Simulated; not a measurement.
The elements of this relaxed trial crystal are hidden behind letters.

```
lattice vectors (Å)
   3.2122    0.0000    0.0000
  -1.6061    2.7818    0.0000
   0.0000    0.0000   15.7007
fractional positions
X 0.3333 0.6667 0.0957
X 0.6667 0.3333 0.9043
X 0.3333 0.6667 0.4196
X 0.6667 0.3333 0.5804
X 0.6667 0.3333 0.2580
X 0.3333 0.6667 0.7420
Z 0.3333 0.6667 0.9623
Z 0.6667 0.3333 0.0377
```

Computed with an electronic-structure code, DFT PBE, scalar-relativistic, plane waves, PAW. Plane waves to 420 eV, a 12×12×2 mesh through Γ for the 8-atom cell and 0.10 eV Gaussian smearing; no spin polarisation.

| Property | Result |
| --- | --- |
| Space group | P-3m1 (No. 164) |
| Conventional cell | a = 3.212 Å, c = 15.701 Å |
| Volume per atom | 17.54 Å³ |
| Density | 12.70 g/cm³ |
| Formation energy | −0.14 eV/atom |
| Gap on the 12×12×2 mesh of the 8-atom cell | 0 eV (a metal) |

Energies are uncorrected and count from the elements' standard states at the same level.

Question: X is a d-block element of period 6 and Z is an s-block element of period 1. Which elements are they?

Answer: X = Hf, Z = H, so the formula is Hf3H. Density times volume gives a mean mass of 12.70 × 17.54/1.6605 = 134.2 u per atom, and this set has 134.1 u. Among the elements that the hints allow, only these give it. Hf on its first site is surrounded by 4 H at 2.07–2.09 Å, 9 Hf at 3.15–3.21 Å and 3 Hf at 3.53 Å; around Hf on its second site lie 12 Hf at 3.13–3.21 Å; H has 4 Hf at 2.07–2.09 Å, 3 H at 2.20 Å, 6 H at 3.21 Å and 1 Hf at 3.46 Å; 1 more site not described.

These runs have no spin–orbit coupling, which can matter for Hf. A later test with randomly moved atoms came back to the same energy, though modes that don't fit the test's cell weren't probed.

Of two of the runs behind this (PBE cell relaxation; inputs of 8 atoms), the shorter took 40 s of wall time and the longer 3.2 min, on one thread of Intel Xeon at 2.7 GHz. Launch command: `dft run input.yaml --threads 1 --pin off --max-ram 2560MiB --backend cpu --events-out ev --progress --plain --runs-dir out`. The hosts were shared, and the program was a development build.
